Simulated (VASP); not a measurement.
# C: relaxation of the atoms

C, sheet, 2 atoms in the cell. PBE; PAW potentials C (PBE set).

What the run is for: geometry.

## Input

INCAR:
```
GGA = PE
LDIPOL = True
IDIPOL = 3
DIPOL = 0.5 0.5 0.497
ISMEAR = 0
SIGMA = 0.03
LWAVE = False
LCHARG = False
ISIF = 0
NSW = 120
PREC = Accurate
LASPH = True
LREAL = False
ALGO = Normal
EDIFF = 1E-7
NELM = 120
GGA_COMPAT = False
IBRION = 2
EDIFFG = -0.002
NELMIN = 4
ENCUT = 800
EFERMI = MIDGAP
NELMDL = -8
```

KPOINTS:
```
Automatic mesh
0
Gamma
  10 10 1
  0 0 0
```

POSCAR:
```
C
1.0
    2.4564546488      0.0000000000      0.0000000000
    1.2281170908     -2.1274157688      0.0000000000
    0.0000000000      0.0000000000    -16.0006518066
C
2
Direct
   -0.0011720000     -0.0206870000      0.4972220000
    0.6833990000      0.6240760000      0.4974610000
```

Commands:
```
cat potpaw_PBE.64/C/POTCAR > POTCAR
mpirun -np 1 vasp_std > vasp.out
```

## Result

- Ionic steps: 11
- SCF steps in all: 85

Ionic steps:

| Step | Energy (eV) | Largest force (eV/A) | SCF steps |
|---|---|---|---|
| 1 | -18.40119 | 2.8667 | 23 |
| 2 | -17.23663 | 9.8677 | 16 |
| 3 | -18.47130 | 0.1899 | 10 |
| 4 | -18.47143 | 0.1481 | 5 |
| 5 | -18.47145 | 0.1424 | 4 |
| 6 | -18.46968 | 0.4697 | 6 |
| 7 | -18.47164 | 0.0338 | 5 |
| 8 | -18.47167 | 0.0234 | 4 |
| 9 | -18.47167 | 0.0142 | 4 |
| 10 | -18.47166 | 0.0325 | 4 |
| 11 | -18.47167 | 0.0008 | 4 |

VASP 6.6.1 took 212 s on 1 core (Intel Xeon 6975P-C (Granite Rapids)), a shared host.
